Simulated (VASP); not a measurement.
# BN: forms and broadenings of the independent-particle spectrum

BN, P1 (no. 1), 2 atoms in the cell. PBE, independent-particle dielectric function; PAW potentials N, B (PBE set).

## Input

INCAR.step1:
```
SYSTEM = BN
PREC = Accurate ; ENCUT = 460
ISMEAR = 0 ; SIGMA = 0.02
EDIFF = 1E-8 ; LASPH = .True.
KPAR = 4 ; LWAVE = .False.
LCHARG = .False. ; LEPSILON = .True.
```

INCAR.step2, as INCAR.step1 but for:
```
- LWAVE = .False.
- LEPSILON = .True.
+ LWAVE = .True.
+ NBANDS = 36
```

INCAR.step3:
```
SYSTEM = BN
PREC = Accurate ; ENCUT = 460
ISMEAR = 0 ; SIGMA = 0.02
EDIFF = 1E-7 ; LASPH = .True.
KPAR = 4 ; LWAVE = .False.
LCHARG = .False. ; LOPTICS = .True.
NBANDS = 36 ; NEDOS = 2000
CSHIFT = 0.1 ; ALGO = None
NELM = 1 ; ISTART = 1
```

INCAR.step4, as INCAR.step3 but for:
```
+ LNABLA = .True.
```

INCAR.step5, as INCAR.step4 but for:
```
- LNABLA = .True.
+ LPEAD = .True.
+ IPEAD = 2
```

INCAR.step6, as INCAR.step5 but for:
```
- IPEAD = 2
+ IPEAD = 3
```

INCAR.step7 changes the same tag again: IPEAD = 4.

INCAR.step8, as INCAR.step7 but for:
```
- CSHIFT = 0.1
- LPEAD = .True.
- IPEAD = 4
+ CSHIFT = 0.3
```

INCAR.step9, as INCAR.step8 but for:
```
- CSHIFT = 0.3
+ CSHIFT = 0.05
```

INCAR.step10 changes the same tag again: CSHIFT = 0.5.

INCAR.step11, as INCAR.step10 but for:
```
- ISMEAR = 0
- CSHIFT = 0.5
+ ISMEAR = -5
+ CSHIFT = 0.1
```

INCAR.step12, as INCAR.step11 but for:
```
- ISMEAR = -5
- SIGMA = 0.02
+ ISMEAR = 0
+ SIGMA = 0.2
```

INCAR.step13, as INCAR.step12 but for:
```
- SIGMA = 0.2
+ SIGMA = 0.02
+ OMEGAMAX = 12
```

INCAR.step14, as INCAR.step13 but for:
```
- OMEGAMAX = 12
+ OMEGAMAX = 60
```

KPOINTS:
```
k-points
0
Gamma
  8 8 6
```

POSCAR:
```
BN
1.0
    2.5080409239      0.0000000000      0.0000000000
   -1.2467107647      2.1762310413      0.0000000000
   -0.6306650796     -1.0881155206      3.0225400000
N B
1 1
Direct
    0.6685060000      0.3323850000      0.9849990000
    0.9796430000      0.9834990000      0.0018060000
```

Commands (each step's output is kept before the next begins):
```
cat potpaw_PBE.64/N/POTCAR potpaw_PBE.64/B/POTCAR > POTCAR
cp INCAR.step1 INCAR
mpirun -np 4 vasp_std > vasp.out
rm WAVECAR CHG
cp INCAR.step2 INCAR
mpirun -np 4 vasp_std > vasp.out
cp INCAR.step3 INCAR
mpirun -np 4 vasp_std > vasp.out
cp INCAR.step4 INCAR
mpirun -np 4 vasp_std > vasp.out
cp INCAR.step5 INCAR
mpirun -np 4 vasp_std > vasp.out
cp INCAR.step6 INCAR
mpirun -np 4 vasp_std > vasp.out
cp INCAR.step7 INCAR
mpirun -np 4 vasp_std > vasp.out
cp INCAR.step8 INCAR
mpirun -np 4 vasp_std > vasp.out
cp INCAR.step9 INCAR
mpirun -np 4 vasp_std > vasp.out
cp INCAR.step10 INCAR
mpirun -np 4 vasp_std > vasp.out
cp INCAR.step11 INCAR
mpirun -np 4 vasp_std > vasp.out
cp INCAR.step12 INCAR
mpirun -np 4 vasp_std > vasp.out
cp INCAR.step13 INCAR
mpirun -np 4 vasp_std > vasp.out
cp INCAR.step14 INCAR
mpirun -np 4 vasp_std > vasp.out
```

## Result

- Direct gap on the mesh (eV): 4.51
- Gap on the mesh (eV): 2.80
- Bands: 36

One ground state, settings moved in the last step alone:

| Settings | ε at zero frequency | Mean energy of the absorption, weighted by Im ε (eV) | Time (s) |
|---|---|---|---|
| longitudinal form, CSHIFT 0.1 | 4.66 | 11.28 | 2 |
| transversal form (LNABLA) | 4.43 | 11.25 | 2 |
| finite differences (LPEAD), order 2 | 4.59 | 11.37 | 5 |
| finite differences (LPEAD), order 3 | 4.63 | 11.32 | 6 |
| finite differences (LPEAD), order 4 | 4.64 | 11.31 | 7 |
| CSHIFT 0.3 | 4.65 | 11.28 | 2 |
| CSHIFT 0.5 | 4.64 | 11.28 | 2 |
| tetrahedron method | 4.49 | 11.60 | 3 |
| SIGMA 0.2 | 4.66 | 11.28 | 3 |
| OMEGAMAX 12, which cuts the spectrum short | 3.27 | – | 2 |
| OMEGAMAX 60 | 4.65 | 11.28 | 2 |

The mean energy covers the spectrum up to 20 eV.

On the same mesh, density-functional perturbation theory with local fields gives ε = 4.50.

Limits: The 8×8×6 mesh is coarse for a spectrum: peaks stand apart that a denser mesh merges, and ε at zero frequency comes out too high; ε and the spectrum are means over the tensor's diagonal, which can differ by direction here.

VASP 6.6.1 took 104 s on 4 cores (Intel Xeon Platinum 8259CL @ 2.50GHz (Skylake/Cascade Lake)), a shared host.
